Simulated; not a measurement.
## GdMg3: Mg on a Gd site + Gd on a Mg site

Level of theory: PBE, collinear spin, scalar-relativistic; plane waves to 420 eV (PAW set soft_2), k-mesh 3×3×3.

The relaxed host crystal (no gap at this level of theory):

```yaml
crystal:
  lattice:
    - [0.00000, 3.67828, 3.67828]
    - [3.67828, 0.00000, 3.67828]
    - [3.67828, 3.67828, 0.00000]
  atoms:
    - { symbol: Gd, position: [0.00000, 0.00000, 0.00000] }
    - { symbol: Mg, position: [0.50000, 0.50000, 0.50000] }
    - { symbol: Mg, position: [0.25000, 0.25000, 0.25000] }
    - { symbol: Mg, position: [0.75000, 0.75000, 0.75000] }
```

Supercell of 16 atoms, rows of the matrix [[1,1,-1],[-1,1,-1],[-1,1,1]] times the cell vectors; Mg on a Gd site at (0.000, 0.000, 0.000); Gd on a Mg site at (-0.500, -0.500, -0.500) in fractions of the cell above. Atoms are relaxed at the host's cell, from a start shaken by 0.03 Å near the defect.

Distances from the Mg atom (Å), by shell of the perfect crystal:

```csv
shell,perfect crystal,"relaxed, charge 0"
8 Mg,3.19,3.01
```

| charge | moment of the cell (μB) | gap of the cell on the mesh (eV) |
| --- | --- | --- |
| 0 | 31.16 | 0.00 |

At charge 0 the unpaired electrons sit on atoms with moments (μB): 4 Gd of 7.27 to 7.38.

Formation energy of the neutral defect: 0.41 eV; no atoms are exchanged with the outside, so it hangs on no chemical potential.

Caveats: Gd without a U keeps its half-filled shell, but its 4f levels lie too near the Fermi level; open f or d shells may hold a state above the lowest; small supercell, so energies and levels can be off by tenths of an eV; one random start near the defect, so other minima are possible.

Wall-clock times, where recorded: PBE cell relaxation (4 atoms), 6 s; PBE single point (16 atoms), 9.4 s; PBE relaxation (16 atoms), 2.4 min. They ran on 8 threads of Arm Neoverse V2. Launch command: `dft run input.yaml --threads 8 --pin off --max-ram 14336MiB --backend cpu --events-out ev --progress --plain --runs-dir out`. This isn't a like-for-like benchmark. The machines were shared with other jobs. The program was a development build.
